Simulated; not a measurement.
Computed with DFT PBE, scalar-relativistic, plane waves, PAW. All cells share a 420 eV cutoff and Γ-centred k meshes spaced about 0.3 Å⁻¹ or finer (0.25 for metals, 2π included). No spin polarisation.

Relaxed structures of NbWS5, with energies over the first row. Coordination counts S atoms around Nb and W (those within 1.25 times the shortest such distance or 1.15 times the sum of covalent radii; a plus sign parts nearer from farther groups).

| # | form | sites | V (Å³/atom) | coordination | ΔE (meV/atom) |
| --- | --- | --- | --- | --- | --- |
| 1 | Pmn2_1 | Nb 2a; W 2a; S 2a, 2a, 2a, 2a, 2a | 22.0 | Nb 6+2, W 6 | 0 |
| 2 | Pm | Nb 1b, 1a; W 1a, 1b; S 1b, 1b, 1a, 1a, 1b, 1b, 1b, 1a, 1a, 1a | 23.3 | Nb 6, W 7 | 138 |

A further structure, relaxed alike:

Space group P2_1/m (No. 11). a = 6.837 Å, b = 4.568 Å, c = 14.165 Å, α = 90.00°, β = 91.44°, γ = 90.00°
```tsv
atom	site	symmetry	x	y	z
Nb	2e	m	0.0713	0.7500	0.0814
W	2e	m	0.0971	0.7500	0.3968
S	2e	m	0.9561	0.7500	0.2553
S	2e	m	0.4058	0.7500	0.3861
S	2e	m	0.3811	0.7500	0.1072
S	2e	m	0.9410	0.2500	0.0917
S	2e	m	0.0238	0.2500	0.4407
```

Question: Where does it fall in the ranking, and at what energy?

Answer: It is the highest, 276 meV/atom above row 1, with space group P2_1/m (No. 11) and 31.6 Å³/atom. Counting S atoms around Nb and W, this cell has Nb 1+4, W 2+3 and row 1 has Nb 6+2, W 6. Row 1 holds S–S pairs (shortest 2.07 Å); in this cell the shortest S–S distance is 2.86 Å. Nb has 1 S at 2.14 Å, 3 S at 2.45–2.46 Å and 1 S at 2.61 Å; around W lie 2 S at 2.12–2.20 Å and 3 S at 2.42–2.46 Å; S on its first site is surrounded by 1 W at 2.20 Å and 1 Nb at 2.61 Å; S on its second site has 1 W at 2.12 Å; 3 more sites not described.

Weakly bound directions are ill-defined at this level, which has no dispersion term (Pmn2_1, Pm, P2_1/m), and this can change margins and order among such cells. These runs have no spin–orbit coupling, which can matter for W. With atoms moved at random, row 1 came back. Row 2 and the further cell had no clear such test and can be saddle points.

Time and hardware: 3 of the runs behind this (PBE cell relaxation; inputs of 14 atoms) needed 3 to 19 min of wall time each, on one thread of Intel Xeon 6975P-C (Granite Rapids). Launch command: `dft run input.yaml --threads 1 --pin off --max-ram 2560MiB --backend cpu --events-out ev --progress --plain --runs-dir out`. The hosts were shared, and the program was a development build.
